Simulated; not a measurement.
**Structures of CaSi$_{3}$Ir: which is lowest?**

Plane-wave DFT with scalar-relativistic PAW potentials, cutoff 420 eV, Γ-centred meshes chosen by cell and gap, Gaussian smearing with energies taken to zero width. Every cell was relaxed (cell and atoms) in a run of its own, within the symmetry of its start. Functional: PBE.

Relaxed structures (starts from databases or built by putting these elements on another compound's sites):
A. R-3, 10 atoms in the computed cell, a = 7.022 Å, c = 13.595 Å; sites (symmetry × multiplicity) Ca 3. × 6, Si 1 × 18, Ir 3. × 6; start: built
B. P6_3/mmc, 10 atoms in the computed cell, a = 5.889 Å, c = 5.732 Å; sites (symmetry × multiplicity) Ca -6m2 × 2, Si mm2 × 6, Ir -3m. × 2; start: built

Problem. Rank them by energy. Could pressure change the order?

Solution.
| structure | group | E − E(lowest) (meV/atom) | V (Å³/atom) | gap on mesh (eV) |
| --- | --- | --- | --- | --- |
| B | P6_3/mmc | 0.0 | 17.21 | 0.00 |
| A | R-3 | 310 | 19.35 | 0.00 |

B is lowest, 310 meV/atom under A. The lowest is also the densest of these, so pressure wouldn't bring one of the others in at first order. Other structures may lie lower than all of these, and vibrations aren't counted.

Spin-orbit coupling is left out, which matters for the bands of heavy elements.

Run times: of two timed runs behind this (PBE cell relaxation; inputs of 10 atoms), the shorter took 49 s of wall time and the longer 94 s, on one thread of Intel Xeon 6975P-C (Granite Rapids). Launch command: `dft run input.yaml --threads 1 --pin off --max-ram 2560MiB --backend cpu --events-out ev --progress --plain --runs-dir out`. The hosts were shared, and the program was a development build.
